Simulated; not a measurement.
These are results of an electronic-structure code, DFT PBE, scalar-relativistic, plane waves, PAW, not measurements. All cells share a 420 eV cutoff and Γ-centred k meshes spaced at most about 0.3 Å⁻¹ (about 0.25 or finer for metals, 2π included). Spin is collinear in cells that carry moments; the others ran without spin or lost their moments.

Each guess is relaxed in cell and atoms at zero pressure, on a coarse mesh first where it starts far from rest and then on a converged one. The steps can't lower the symmetry of the start, but it can rise. Energies are static (0 K, no zero-point motion).

Two unrelaxed guesses for RuRhC₄N₄:

Guess 1. (collinear spin from parallel moments)

```
Ru Rh C N
1.0
     5.85664    0.00000    0.00000
     0.00000    5.85664    0.00000
     0.00000    0.00000    5.85664
Ru Rh C N
1 1 4 4
Direct
  0.50000 0.50000 0.50000
  0.00000 0.00000 0.00000
  0.18898 0.18898 0.18898
  0.18898 0.81102 0.81102
  0.81102 0.18898 0.81102
  0.81102 0.81102 0.18898
  0.30432 0.30432 0.30432
  0.30432 0.69568 0.69568
  0.69568 0.30432 0.69568
  0.69568 0.69568 0.30432
```

Guess 2. (collinear spin from parallel moments)

```
Ru Rh C N
1.0
     5.85837    0.00000    0.00000
     0.00000    5.85837    0.00000
     0.00000    0.00000    5.85837
Ru Rh C N
1 1 4 4
Direct
  0.00000 0.00000 0.00000
  0.50000 0.50000 0.50000
  0.18685 0.18685 0.18685
  0.18685 0.81315 0.81315
  0.81315 0.18685 0.81315
  0.81315 0.81315 0.18685
  0.30216 0.30216 0.30216
  0.30216 0.69784 0.69784
  0.69784 0.30216 0.69784
  0.69784 0.69784 0.30216
```

Task: Do they relax into the same structure? If not, which is lower?

Result: No. Guess 1 ends lower, by 12 meV/atom. Guess 1: P-43m at 20.1 Å³/atom → P-43m at 19.6 Å³/atom; Guess 2: P-43m at 20.1 Å³/atom → P-43m at 20.4 Å³/atom. The shortest distance is 1.20 Å (C–N) in the end of guess 1 and 1.19 Å (C–N) in the end of guess 2. End of guess 1. Conventional cell: a = 5.805 Å. Around Ru lie 4 N at 1.90 Å; around Rh lie 4 C at 1.93 Å; C has 1 N at 1.20 Å and 1 Rh at 1.93 Å; N has 1 C at 1.20 Å and 1 Ru at 1.90 Å. End of guess 2. Conventional cell: a = 5.887 Å. Rh is surrounded by 4 N at 1.99 Å; around C lie 1 N at 1.19 Å and 1 Ru at 1.92 Å; Ru has 4 C at 1.92 Å; N is surrounded by 1 C at 1.19 Å and 1 Rh at 1.99 Å.

Ends held by symmetry can be saddle points. Even the lowest of the cells shown lies +0.73 eV/atom against the elements. The k mesh leaves some 4 meV/atom of noise in the energy of each metallic cell. The magnetic state reached may not be the lowest. Some types were kept out of the candidates beforehand, so the set may lack a known form.
